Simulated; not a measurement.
# Bands of Rb$_{2}$S

```
S Rb
1.0
     0.00000    3.91402    3.91402
     3.91402    0.00000    3.91402
     3.91402    3.91402    0.00000
S Rb
1 2
Direct
  0.00000 0.00000 0.00000
  0.25000 0.25000 0.25000
  0.75000 0.75000 0.75000
```

Atoms are numbered in the order listed.

The conventional cell has a = 7.828 Å, b = 7.828 Å, c = 7.828 Å, α = 90.00°, β = 90.00°, γ = 90.00°. S (atom 1) has 8 Rb at 3.39 Å as nearest neighbours. Rb (atom 2) has 4 S at 3.39 Å as nearest neighbours.

The structure comes from a relaxation in the same program, started in the fluorite type, and has space group Fm-3m. Whether it is a known phase or the ground state wasn't checked.

Computed with DFT, PBE, all-electron LAPW, scalar-relativistic.

Settings: a Γ-centred 10×10×10 k mesh, Fermi–Dirac smearing of 0.05 eV, basis error target 0.5 meV/atom, no spin polarisation.

Points in fractions of the reciprocal vectors of this cell: Γ (0, 0, 0), X (0.5, 0, 0.5), U (0.625, 0.25, 0.625), K (0.375, 0.375, 0.75), L (0.5, 0.5, 0.5), W (0.5, 0.25, 0.75). The path joins them by straight lines in the order Γ–X–U–K–Γ–L–W–X; legs that retrace an earlier one aren't tabulated. Energies are in eV from the top of the valence band.

Problem. Metal or insulator at this level of theory?

Solution. An insulator or semiconductor: gap 1.97 eV, indirect from X (0.5, 0, 0.5) to Γ.

Problem. Tabulate bands 28 to 35, counted from the lowest band of the run, along the path.

Solution. 
| k (1/Å) | point | band 28 | band 29 | band 30 | band 31 | band 32 | band 33 | band 34 | band 35 |
| --- | --- | --- | --- | --- | --- | --- | --- | --- | --- |
| 0.00 | Γ | -10.19 | -9.63 | -0.34 | -0.34 | -0.34 | 1.97 | 4.70 | 4.70 |
| 0.20 |  | -10.18 | -9.51 | -0.47 | -0.29 | -0.29 | 2.38 | 4.68 | 4.81 |
| 0.40 |  | -10.16 | -9.33 | -0.64 | -0.17 | -0.17 | 3.28 | 4.34 | 5.13 |
| 0.60 |  | -10.14 | -9.22 | -0.73 | -0.05 | -0.05 | 3.43 | 4.86 | 5.10 |
| 0.80 | X | -10.08 | -9.19 | -0.74 | 0.00 | 0.00 | 3.24 | 4.72 | 5.64 |
| 0.87 |  | -10.09 | -9.19 | -0.73 | -0.01 | 0.00 | 3.25 | 4.73 | 5.63 |
| 0.94 |  | -10.09 | -9.19 | -0.69 | -0.04 | -0.01 | 3.27 | 4.76 | 5.58 |
| 1.02 |  | -10.09 | -9.18 | -0.62 | -0.10 | -0.02 | 3.32 | 4.81 | 5.54 |
| 1.09 | U | -10.10 | -9.18 | -0.54 | -0.16 | -0.04 | 3.37 | 4.86 | 5.51 |
| 1.21 |  | -10.11 | -9.18 | -0.47 | -0.24 | -0.04 | 3.41 | 4.93 | 5.35 |
| 1.33 |  | -10.13 | -9.18 | -0.38 | -0.34 | -0.03 | 3.44 | 5.04 | 5.16 |
| 1.46 |  | -10.11 | -9.18 | -0.47 | -0.24 | -0.04 | 3.41 | 4.93 | 5.35 |
| 1.58 | K | -10.10 | -9.18 | -0.54 | -0.16 | -0.04 | 3.37 | 4.86 | 5.51 |
| 1.79 |  | -10.12 | -9.20 | -0.38 | -0.29 | -0.13 | 3.58 | 4.85 | 5.45 |
| 2.00 |  | -10.16 | -9.30 | -0.51 | -0.23 | -0.22 | 3.30 | 4.74 | 5.00 |
| 2.22 |  | -10.18 | -9.49 | -0.44 | -0.31 | -0.29 | 2.41 | 4.77 | 4.78 |
| 2.43 | Γ | -10.19 | -9.63 | -0.34 | -0.34 | -0.34 | 1.97 | 4.70 | 4.70 |
| 2.60 |  | -10.21 | -9.53 | -0.41 | -0.32 | -0.32 | 2.28 | 4.76 | 4.76 |
| 2.78 |  | -10.25 | -9.36 | -0.50 | -0.25 | -0.25 | 2.97 | 4.93 | 4.93 |
| 2.95 |  | -10.31 | -9.24 | -0.51 | -0.18 | -0.18 | 3.67 | 5.10 | 5.18 |
| 3.12 | L | -10.37 | -9.20 | -0.49 | -0.15 | -0.15 | 4.09 | 4.64 | 5.32 |
| 3.27 |  | -10.28 | -9.20 | -0.47 | -0.19 | -0.14 | 3.92 | 4.73 | 5.40 |
| 3.41 |  | -10.19 | -9.19 | -0.42 | -0.26 | -0.09 | 3.63 | 4.92 | 5.35 |
| 3.55 |  | -10.13 | -9.18 | -0.38 | -0.34 | -0.03 | 3.44 | 5.04 | 5.16 |
| 3.69 | W | -10.11 | -9.18 | -0.37 | -0.37 | -0.01 | 3.37 | 5.06 | 5.06 |
| 3.79 |  | -10.10 | -9.18 | -0.51 | -0.22 | -0.01 | 3.35 | 4.91 | 5.24 |
| 3.89 |  | -10.09 | -9.18 | -0.63 | -0.11 | 0.00 | 3.30 | 4.80 | 5.44 |
| 3.99 |  | -10.09 | -9.19 | -0.72 | -0.03 | 0.00 | 3.26 | 4.74 | 5.59 |
| 4.09 | X | -10.08 | -9.19 | -0.74 | 0.00 | 0.00 | 3.24 | 4.72 | 5.64 |

Run time: the run behind this (3 atoms in its input) needed 43 s on one thread (processor not recorded). The command was `dft run input.yaml --threads 1 --pin off --max-ram 3072MiB --backend cpu --events-out ev --progress --plain --runs-dir out`. The program was a development build.
